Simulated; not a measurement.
Single point with PBE, no spin polarisation. Cutoff 420 eV, PAW datasets, 6×6×4 Γ-centred k mesh, fermi-dirac filling (width 0.1 eV).

Computed maps in the lattice plane spanned by a (left to right, 3.49 Å, 11 points from zero) and c (bottom to top, 6.66 Å, 20 points from zero), 90° apart, at height 0.317 along b. The fields are smooth PAW ones with compensation charges, not the true ones near nuclei.

Valence density. Digits on a logarithmic scale: 0 up to 0.03 e/Å³, each further digit a factor of 1.6, 9 from 1.3 e/Å³ up:
```
99997422235
99998544446
99998556656
79986689876
55656899997
54446999998
54346999997
55555799996
68876677765
89997555556
99998533346
99997422236
78985321124
56654321224
56665322234
67765432235
67765432235
56665322234
56654322224
68875321224
```

**Question.** The cell is Sn$_{2}$F$_{3}$. Which atoms lie within 0.2 Å of this plane, and where (fractions of a and c)?

**Answer.** Sn at (0.66, 0.69), F at (0.16, 0.89), F at (0.17, 0.44). The whole cell:
```
CELL_PARAMETERS angstrom
0.00000 3.48753 0.00000
7.01272 -1.74376 0.00000
1.59154 0.00000 -6.46499
ATOMIC_POSITIONS crystal
Sn 0.09050 0.18100 0.20540
Sn 0.90950 0.81900 0.79460
Sn 0.65866 0.31732 0.68598
Sn 0.34134 0.68268 0.31402
F 0.16450 0.32900 0.89020
F 0.83550 0.67100 0.10980
F 0.17330 0.34660 0.43680
F 0.82670 0.65340 0.56320
F 0.49590 0.99180 0.74340
F 0.50410 0.00820 0.25660
```

Origin: a known structure type with other elements, at an estimated volume, so it need not be a known compound. Caveats: many states at the Fermi level without spin polarisation, so a magnetic state may lie lower; the k mesh is coarse if the cell is a metal; atoms or cell far from equilibrium.

The run behind this (10 atoms in its input) needed 54 s of wall time on one thread (processor not recorded). The program was a development build.
